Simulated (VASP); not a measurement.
# TlBr (Fm-3m) in VASP: dielectric tensor with r2SCAN

Aim: the dielectric tensor of TlBr with r2SCAN.

Everything below comes from runs of VASP 6.6.1. Logs are shortened: lines on timing, memory, paths and dates and some standing lists are left out, and cuts for length are marked.

## 1. The structure

Symmetry: Fm-3m, No. 225, cubic system. Conventional cell: a = 6.681 Å, b = 6.681 Å, c = 6.681 Å, α = 90.00°, β = 90.00°, γ = 90.00°. Around Tl (site symmetry m-3m) lie 6 Br at 3.34 Å. Br (site symmetry m-3m) is surrounded by 6 Tl at 3.34 Å.

The cell was built by a generator and needn't be a form met in nature.

## 2. Dielectric tensor, r2SCAN

Contents of INCAR:

```
PREC = Accurate ; ENCUT = 520
EDIFF = 1E-8 ; ISMEAR = 0
SIGMA = 0.01 ; LREAL = False
LASPH = True ; NELM = 100
ALGO = Normal ; ISIF = 2
LWAVE = False ; LCHARG = False
METAGGA = R2SCAN ; LMIXTAU = True
LCALCEPS = True
```

Contents of KPOINTS:

```
regular mesh
0
Gamma
  6 6 6
```

Contents of POSCAR:

```
TlBr
1.0
    0.0000000000      3.3407209508      3.3407209508
    3.3407209508      0.0000000000      3.3407209508
    3.3407209508      3.3407209508      0.0000000000
Tl Br
1 1
Direct
    0.0000000000      0.0000000000      0.0000000000
    0.5000000000      0.5000000000      0.5000000000
```

Potentials or basis: VASP PAW PBE potentials, release 64 (Tl_d, Br).

Started as:

```bash
$ cat potpaw_PBE.64/Tl_d/POTCAR potpaw_PBE.64/Br/POTCAR > POTCAR
$ mpirun -np 1 vasp_std > vasp.out
```

OUTCAR:

```text
PREC = Accurate
   ENCUT = 520
   EDIFF = 1E-8
   ISMEAR = 0
   LREAL = False
   LASPH = True
   NELM = 100
   ISIF = 2
   METAGGA = R2SCAN

 ion  position               nearest neighbor table
   1  0.000  0.000  0.000-   2 3.34   2 3.34   2 3.34   2 3.34   2 3.34   2 3.34
   2  0.500  0.500  0.500-   1 3.34   1 3.34   1 3.34   1 3.34   1 3.34   1 3.34

  LATTYP: Found a face centered cubic cell.
 ALAT       =     6.6814419016

  Lattice vectors:

 A1 = (   0.0000000000,   3.3407209508,   3.3407209508)
 A2 = (   3.3407209508,   0.0000000000,   3.3407209508)
 A3 = (   3.3407209508,   3.3407209508,   0.0000000000)

Analysis of symmetry for initial positions (statically):
=====================================================================
 Subroutine PRICEL returns:
 Original cell was already a primitive cell.

 Routine SETGRP: Setting up the symmetry group for a
 face centered cubic supercell.

 Subroutine GETGRP returns: Found 48 space group operations
 (whereof 48 operations were pure point group operations)
 out of a pool of 48 trial point group operations.

The static configuration has the point symmetry O_h .

Analysis of symmetry for dynamics (positions and initial velocities):
=====================================================================
 Subroutine PRICEL returns:
 Original cell was already a primitive cell.

 Routine SETGRP: Setting up the symmetry group for a
 face centered cubic supercell.

 Subroutine GETGRP returns: Found 48 space group operations
 (whereof 48 operations were pure point group operations)
 out of a pool of 48 trial point group operations.

The dynamic configuration has the point symmetry O_h .

 Subroutine INISYM returns: Found 48 space group operations
 (whereof 48 operations are pure point group operations),
 and found     1 'primitive' translations

----------------------------------------------------------------------------------------

                                     Primitive cell

  volume of cell :      74.5677

  direct lattice vectors                    reciprocal lattice vectors
     0.000000000  3.340720951  3.340720951    -0.149668292  0.149668292  0.149668292
     3.340720951  0.000000000  3.340720951     0.149668292 -0.149668292  0.149668292
     3.340720951  3.340720951  0.000000000     0.149668292  0.149668292 -0.149668292

  length of vectors
     4.724492877  4.724492877  4.724492877     0.259233087  0.259233087  0.259233087

  position of ions in fractional coordinates (direct lattice)
     0.000000000  0.000000000  0.000000000
     0.500000000  0.500000000  0.500000000

  ion indices of the primitive-cell ions
   primitive index   ion index
                 1           1
                 2           2

----------------------------------------------------------------------------------------

 KPOINTS: regular mesh

Automatic generation of k-mesh.
 Grid dimensions read from file:
 generate k-points for:    6    6    6

 Generating k-lattice:

  Cartesian coordinates                     Fractional coordinates (reciprocal lattice)
    -0.024944715  0.024944715  0.024944715     0.166666667  0.000000000  0.000000000
     0.024944715 -0.024944715  0.024944715     0.000000000  0.166666667  0.000000000
     0.024944715  0.024944715 -0.024944715     0.000000000  0.000000000  0.166666667

  Length of vectors
     0.043205514  0.043205514  0.043205514

  Shift w.r.t. Gamma in fractional coordinates (k-lattice)
     0.000000000  0.000000000  0.000000000

 Subroutine IBZKPT returns following result:
 ===========================================

 Found     16 irreducible k-points:

 Following reciprocal coordinates:
            Coordinates               Weight
  0.000000  0.000000  0.000000      1.000000
  0.166667  0.000000  0.000000      8.000000
  0.333333  0.000000  0.000000      8.000000
  0.500000  0.000000  0.000000      4.000000
  0.166667  0.166667  0.000000      6.000000
[... 28 lines left out ...]
   NELM   =    100;   NELMIN=  2; NELMDL= -5     # of ELM steps
   EDIFF  = 0.1E-07   stopping-criterion for ELM
   LREAL  =      F    real-space projection
   EDIFFG = 0.1E-06   stopping-criterion for IOM
   NSW    =      0    number of steps for IOM
   IBRION =     -1    ionic relax: 0-MD 1-quasi-New 2-CG
   NFREE  =      0    steps in history (QN), initial steepest desc. (CG)
   ISIF   =      2    stress and relaxation
   ISYM   =      2    0-nonsym 1-usesym 2-fastsym
   POTIM  = 0.5000    time-step for ionic-motion
   TEBEG  =    0.0;   TEEND  =   0.0 temperature during run
   PSTRESS=    0.0 pullay stress
   NELECT =      20.0000    total number of electrons
   NUPDOWN=      -1.0000    fix difference up-down
   EMIN   =  10.00;   EMAX   =-10.00  energy-range for DOS
   EFERMI =   0.00;   METHOD = LEGACY
   ISMEAR =     0;   SIGMA  =   0.01  broadening in eV -4-tet -1-fermi 0-gaus
   EFERMI_NEDOS =   21; number of points for ismear=-14 and -15
   IALGO  =     38    algorithm
   IMIX   =      4    mixing-type and parameters
     AMIX     =   0.40;   BMIX     =  1.00
     AMIX_MAG =   1.60;   BMIX_MAG =  1.00
  volume/ion in A,a.u.               =      37.28       251.60
  Fermi-wavevector in a.u.,A,eV,Ry     =   1.055767  1.995110 15.165643  1.114643
  Thomas-Fermi vector in A             =   2.190977
   LORBIT       =      0    0 simple, 1 ext, 2 COOP (PROOUT), +10 PAW based schemes
   METAGGA = R2SCAN    functional components
   LHFCALC =     F    Hartree Fock is set to
   AEXX    =    0.0000 exact exchange contribution
   IVDW    =     0    specifies the selected vdW correction
   LEPSILON=     F    determine dielectric tensor
   LRPA    =     F    only Hartree local field effects (RPA)
   LRPA       =     F
 non-spin polarized calculation
 Gauss-broadening in eV      SIGMA  =   0.01
  energy-cutoff  :      520.00
  volume of cell :       74.57
 maximum number of plane-waves:      2044
   NGX = 17   NGY = 17   NGZ = 17

 Total electronic dipole moment: p[elc]=(    -0.00000    -0.00000     0.00000 ) |e| Angst

 Total electronic dipole moment: p[elc]=(    -0.00000    -0.00000    -0.00000 ) |e| Angst

 number of electron      20.0000001 magnetization

 Free energy of the ion-electron system (eV)
  ---------------------------------------------------
  ext. energy  EPLUGINS =         0.00000000
  ---------------------------------------------------
  free energy    TOTEN  =       -68.38191639 eV

  energy without entropy =      -68.38191639  energy(sigma->0) =      -68.38191639

 E-fermi :   1.0778     XC(G=0):  -8.5219

 val. band max:        1.0312913439   @ k =   0.5000   0.0000   0.0000
 cond. band min:   10000.0000000000   @ k =   0.0000   0.0000   0.0000
 fundamental gap:   9998.9687086561
 Fermi energy:         1.0777903345

 k-point     1 :       0.0000    0.0000    0.0000
  band No.  band energies     occupation
      1     -13.2761      2.00000
      2      -9.2955      2.00000
      3      -9.2955      2.00000
      4      -9.2955      2.00000
      5      -9.2782      2.00000
      6      -9.2782      2.00000
      7      -3.0835      2.00000
      8      -0.6651      2.00000
      9      -0.6651      2.00000
     10      -0.6651      2.00000
     11   10000.0000      0.00000
     12   10000.0000      0.00000
     13   10000.0000      0.00000
     14   10000.0000      0.00000
[... 377 lines left out ...]
      1     -13.1737      2.00000
      2      -9.3000      2.00000
      3      -9.2881      2.00000
      4      -9.2879      2.00000
      5      -9.2722      2.00000
      6      -9.2663      2.00000
      7      -3.6981      2.00000
      8      -0.8250      2.00000
      9      -0.7927      2.00000
     10       0.1996      2.00000
     11   10000.0000      0.00000
     12   10000.0000      0.00000
     13   10000.0000      0.00000
     14   10000.0000      0.00000

 [... further k-points ...]

------------------------ aborting loop because EDIFF is reached ----------------------------------------

            Ionic dipole moment: p[ion]=(   -23.38505   -23.38505   -23.38505 ) |e| Angst

 Total electronic dipole moment: p[elc]=(     0.00000     0.00000     0.01442 ) |e| Angst

 MACROSCOPIC STATIC DIELECTRIC TENSOR (including local field effects)
 ------------------------------------------------------
           4.498385     0.000000    -0.000000
           0.000000     4.498385     0.000000
          -0.000000     0.000000     4.498385
 ------------------------------------------------------

 PIEZOELECTRIC TENSOR (including local field effects) (e Angst)
          XX          YY          ZZ          XY          YZ          ZX
  --------------------------------------------------------------------------------
  x     0.00000     0.00000     0.00000     0.00000     0.00000     0.00000
  y     0.00000     0.00000     0.00000     0.00000     0.00000     0.00000
  z     0.00000     0.00000     0.00000     0.00000     0.00000     0.00000

 PIEZOELECTRIC TENSOR (including local field effects) (C/m^2)
          XX          YY          ZZ          XY          YZ          ZX
  --------------------------------------------------------------------------------
  x     0.00000     0.00000     0.00000     0.00000     0.00000     0.00000
  y     0.00000     0.00000     0.00000     0.00000     0.00000     0.00000
  z     0.00000     0.00000     0.00000     0.00000     0.00000     0.00000

 BORN EFFECTIVE CHARGES (including local field effects) (in |e|, cummulative output)
 ---------------------------------------------------------------------------------
 ion    1
    1     1.83754    -0.00000    -0.00000
    2    -0.00000     1.83754    -0.00000
    3     0.00000     0.00000     1.83754
 ion    2
    1    -1.83754     0.00000    -0.00000
    2     0.00000    -1.83754     0.00000
    3     0.00000    -0.00000    -1.83754

  FORCE on cell =-STRESS in cart. coord.  units (eV):
  Direction    XX          YY          ZZ          XY          YZ          ZX
  --------------------------------------------------------------------------------------
  -------------------------------------------------------------------------------------
  Total       -0.0027759     -0.0027759     -0.0027759     -0.0000000     -0.0000000     -0.0000000
  in kB       -0.0596432     -0.0596432     -0.0596432     -0.0000000     -0.0000000     -0.0000000
  external PRESSURE =      -0.0596432 kB  Pullay stress =       0.0000000 kB

 VOLUME and BASIS-vectors are now :
 -----------------------------------------------------------------------------
  energy-cutoff  :      520.00
  volume of cell :       74.57
      direct lattice vectors                 reciprocal lattice vectors
     0.000000000  3.340720951  3.340720951    -0.149668292  0.149668292  0.149668292
     3.340720951  0.000000000  3.340720951     0.149668292 -0.149668292  0.149668292
     3.340720951  3.340720951  0.000000000     0.149668292  0.149668292 -0.149668292

 POSITION                                       TOTAL-FORCE (eV/Angst)
 -----------------------------------------------------------------------------------
      0.00000      0.00000      0.00000         0.000000      0.000000      0.000000
      3.34072      3.34072      3.34072        -0.000000     -0.000000     -0.000000
 -----------------------------------------------------------------------------------
    total drift:                                0.000000      0.000000      0.000000

  FREE ENERGIE OF THE ION-ELECTRON SYSTEM (eV)
  ---------------------------------------------------
  free  energy   TOTEN  =       -68.3819163920 eV

  energy  without entropy=      -68.3819163920  energy(sigma->0) =      -68.38191639
```

Run time: 30 min. Hardware: 1 thread of Intel Xeon Platinum 8488C (Sapphire Rapids), shared host; peak memory 0.48 GiB.

Results:

| Quantity | Value |
| --- | --- |
| Band gap on the k mesh | 2.51 eV, direct |
| Electronic dielectric tensor (diagonal) | 4.50 |
| Born charges (mean of the diagonal) | Tl +1.84; Br -1.84 e |

Levels at points of the mesh, in eV from the valence-band top:
```
           k point  band 7  band 8  band 9  band 10  band 11  band 12  band 13  band 14
(0.00, 0.00, 0.00)   -4.11   -1.70   -1.70    -1.70     6.66     6.66     6.66     8.62
(0.50, 0.00, 0.00)   -5.18   -1.55   -1.55     0.00     2.51     4.59     4.59     9.25
(0.50, 0.50, 0.00)   -3.84   -3.03   -2.21    -2.21     5.57     6.16     6.39     6.39
```

Electronic dielectric tensor:
```
4.50 0.00 0.00
0.00 4.50 0.00
0.00 0.00 4.50
```

Born effective charge tensors (e):
atom 1, Tl
```
1.84 0.00 0.00
0.00 1.84 0.00
0.00 0.00 1.84
```
atom 2, Br
```
-1.84  0.00  0.00
 0.00 -1.84  0.00
 0.00  0.00 -1.84
```

Dipole moments of the cell (e·Å, modulo the quantum): ionic -23.385, -23.385, -23.385; electronic 0.000, 0.000, 0.014

Caveat: the PAW data sets were made with another functional, which shifts forces and pressure a little; spin-orbit coupling is left out, which as a rule narrows the gap of such compounds by several tenths of an eV. r2SCAN opens gaps a little over a GGA but as a rule still falls short of measured ones.
